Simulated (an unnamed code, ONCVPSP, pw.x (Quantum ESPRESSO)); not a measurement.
# tantalum: does the ONCV potential hold in the solid?

| Property | Result |
| --- | --- |
| Element | tantalum |
| Generator | ONCVPSP 4.0.1.1 (patched build) |
| Type | optimised norm-conserving Vanderbilt (ONCV) |
| Functional | PBE |
| Relativity | scalar-relativistic |
| Frozen core | [Kr] 4d10 4f14 |
| Valence charge | 13 |
| Reference configuration | 5s2 5p6 5d3 6s2 |
| Partial waves | 5s+6s: rc 1.95 bohr, ncon 5, nbas 9, qcut 7.7 1/bohr, 2 projectors; 5p: rc 1.95 bohr, ncon 4, nbas 7, qcut 10 1/bohr, 2 projectors, debl 2.7 Ha; 5d: rc 2.45 bohr, ncon 4, nbas 9, qcut 6.6 1/bohr, 2 projectors, debl 0.4 Ha |
| Local potential | polynomial inside 1.85 bohr (lpopt 5, dvloc0 4 Ha) |
| Core correction | polynomial model core, fcfact 0.55 |

Crystal test: bcc Ta in pw.x 7.5, no spin, 14³ k-points, Fermi–Dirac smearing 0.01 Ry, cutoffs 65/260 Ry. The reference is all-electron LAPW (unnamed code) with the same functional, mesh and smearing; V0 and B0 come from Birch–Murnaghan fits to the pressures at five volumes. Errors are pseudo minus all-electron; Δ is the rms difference of the E(V) curves that follow from these fits, minima aligned, over ±6 % about the mean V0. Mesh and smearing are coarse, so the numbers serve the comparison and aren't converged zero-temperature values; the lattice is a test structure that the element need not adopt.

| V (Å³/atom) | P all-electron (GPa) | P pseudo (GPa) |
| --- | --- | --- |
| 17.282 | 12.43 | 11.69 |
| 17.737 | 6.48 | 5.80 |
| 18.192 | 1.22 | 0.56 |
| 18.647 | -3.44 | -4.05 |
| 19.102 | -7.57 | -8.15 |

All-electron: a0 = 3.321 Å (V0 = 18.31 Å³/atom), B0 = 193.2 GPa.

Pseudopotential: mean pressure error (GPa): -0.66; a0 (Å): 3.317; a0 error (%): -0.11; B0 error (%): +0.6; Δ (meV/atom): 2.6.

Q: At the middle volume, how do free energy and pressure move when the wave cutoff is lowered (ecutrho kept at four times it)?

A:

```csv
cutoff (Ry),shift of F (meV/atom),shift of P (GPa)
29,+1999.7,-37.51
39,+480.9,-17.72
52,+36.9,-2.71
```

The run at the middle volume (104 k-points, 8 iterations) took about 8.9 s on one core of a shared host (AMD EPYC 9R45 96-Core Processor, 96 threads, 376 GiB, load 32).
